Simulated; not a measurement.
The calculation used DFT PBE, scalar-relativistic, plane waves, PAW. All cells share a 420 eV cutoff and Γ-centred k meshes spaced at most about 0.3 Å⁻¹ (2π included). No spin polarisation.

Temperature and zero-point effects are left out.

Two relaxed structures of C2N3:

1.

```
CELL_PARAMETERS angstrom
6.61074 -3.56241 0.00000
6.61074 3.56241 0.00000
-0.00907 0.00000 7.45995
ATOMIC_POSITIONS crystal
C 0.18958 0.32827 0.31530
C 0.34011 0.19636 0.19078
C 0.80364 0.65989 0.80922
C 0.67173 0.81042 0.68470
N 0.01471 0.02696 0.06399
N 0.97304 0.98529 0.93600
N 0.06243 0.44116 0.42054
N 0.46762 0.08570 0.08486
N 0.91430 0.53238 0.91514
N 0.55884 0.93757 0.57946
```

2.

```
CELL_PARAMETERS angstrom
5.05321 -8.05783 0.00000
5.05321 8.05783 0.00000
0.00000 0.00000 5.87534
ATOMIC_POSITIONS crystal
C 0.16767 0.83233 0.00000
C 0.83233 0.16767 0.00000
C 0.07867 0.92133 0.00000
C 0.92133 0.07867 0.00000
N 0.23981 0.76019 0.00000
N 0.76019 0.23981 0.00000
N 0.83950 0.92130 0.00000
N 0.92130 0.83950 0.00000
N 0.07870 0.16050 0.00000
N 0.16050 0.07870 0.00000
```

Problem. Which form is favoured at zero pressure, and by what margin per atom?

Solution. Cell 1 is lower, by 162 meV/atom. Cell 1 has space group C2 (No. 5), 35.1 Å³/atom and a gap of 5.25 eV on its mesh; cell 2 has space group Cmmm (No. 65), 47.8 Å³/atom and a gap of 1.52 eV. Counting N atoms around C (those within 1.25 times the shortest such distance or 1.15 times the sum of covalent radii, 1.27 where that leaves under three; a slash parts the counts of unlike sites), cell 1 has C 1 and cell 2 has C 1/2. Cell 1 holds C–C pairs (shortest 1.38 Å) and N–N pairs as short as in free N₂ molecules (shortest 1.10 Å); cell 2 holds C–C pairs (shortest 1.43 Å) and N–N pairs (shortest 1.32 Å). Even the lower one lies +0.56 eV/atom against the reference forms of the elements (uncorrected), so neither is stable at this level. In cell 1, C on its first site is surrounded by 1 N at 1.16 Å and 1 C at 1.38 Å; C on its second site has 1 N at 1.16 Å and 1 C at 1.38 Å; N on its first site is surrounded by 1 N at 1.10 Å; 2 more sites not described. In cell 2, C on its first site has 1 N at 1.16 Å and 1 C at 1.43 Å; C on its second site has 2 N at 1.35 Å and 1 C at 1.43 Å; N on a site of symmetry m2m is surrounded by 1 C at 1.16 Å; 1 more site not described. Origin: cell 1, invented, then shaken at random and relaxed again; cell 2, invented.

Weakly bound directions are ill-defined at this level, which has no dispersion term (C2, Cmmm), and this can change margins and order among such cells. Kohn–Sham gaps at this level usually fall short of measured ones. Cells relaxed within their symmetry can be saddle points.
